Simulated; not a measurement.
Method: DFT PBE, scalar-relativistic, plane waves, PAW. Settings: cutoff 420 eV, Γ-centred meshes spaced at most about 0.3 Å⁻¹, and about 0.25 Å⁻¹ or finer for metals (2π included), Gaussian smearing. No spin polarisation.

Each guess is relaxed in cell and atoms at zero pressure, on a coarse mesh first where it starts far from rest and then on a converged one. The steps can't lower the symmetry of the start, but it can rise. Energies are static (0 K, no zero-point motion).

Two unrelaxed guesses for LuBeSi4:

A.

```yaml
crystal:
  lattice:
    - [3.04420, 0.00000, 0.00000]
    - [-1.52210, 2.63636, 0.00000]
    - [0.00000, 0.00000, 11.51487]
  atoms:
    - { symbol: Lu, position: [0.00000, 0.00000, 0.00000] }
    - { symbol: Be, position: [0.00000, 0.00000, 0.50000] }
    - { symbol: Si, position: [0.66667, 0.33333, 0.87191] }
    - { symbol: Si, position: [0.66667, 0.33333, 0.37710] }
    - { symbol: Si, position: [0.33333, 0.66667, 0.62290] }
    - { symbol: Si, position: [0.33333, 0.66667, 0.12809] }
```

B.

```yaml
crystal:
  lattice:
    - [4.21245, 0.00000, 0.00000]
    - [0.00000, 4.21245, 0.00000]
    - [0.00000, 0.00000, 5.25331]
  atoms:
    - { symbol: Lu, position: [0.00000, 0.00000, 0.50000] }
    - { symbol: Be, position: [0.50000, 0.50000, 0.00000] }
    - { symbol: Si, position: [0.00000, 0.50000, 0.76579] }
    - { symbol: Si, position: [0.50000, 0.00000, 0.76579] }
    - { symbol: Si, position: [0.00000, 0.50000, 0.23421] }
    - { symbol: Si, position: [0.50000, 0.00000, 0.23421] }
```

Task: Do they relax into the same structure? If not, which is lower?

Result: No. B ends lower, by 0.33 eV/atom. A: P-3m1 at 15.4 Å³/atom → P-3m1 at 16.1 Å³/atom; B: P4/mmm at 15.5 Å³/atom → P4/mmm at 16.4 Å³/atom. Counting Si atoms around Be and Lu (those within 1.25 times the shortest such distance or 1.15 times the sum of covalent radii), the end of A has Lu 6, Be 6 and the end of B has Lu 8, Be 8. The end of A holds Si–Si nets (shortest 2.54 Å); in the end of B the shortest Si–Si distance is 2.59 Å, near bonding range too. End of A. Conventional cell: a = 3.115 Å, c = 11.470 Å. Around Lu lie 6 Si at 2.96 Å and 6 Lu at 3.11 Å; around Be lie 6 Si at 2.40 Å; Si on its first site is surrounded by 3 Si at 2.54 Å, 3 Lu at 2.96 Å and 6 Si at 3.11 Å; 1 more site not described. End of B. Conventional cell: a = 3.662 Å, c = 7.358 Å. Lu has 8 Si at 2.87 Å; around Be lie 8 Si at 2.34 Å; around Si lie 2 Be at 2.34 Å, 4 Si at 2.59 Å, 2 Lu at 2.87 Å and 1 Si at 2.93 Å.

Ends held by symmetry can be saddle points.
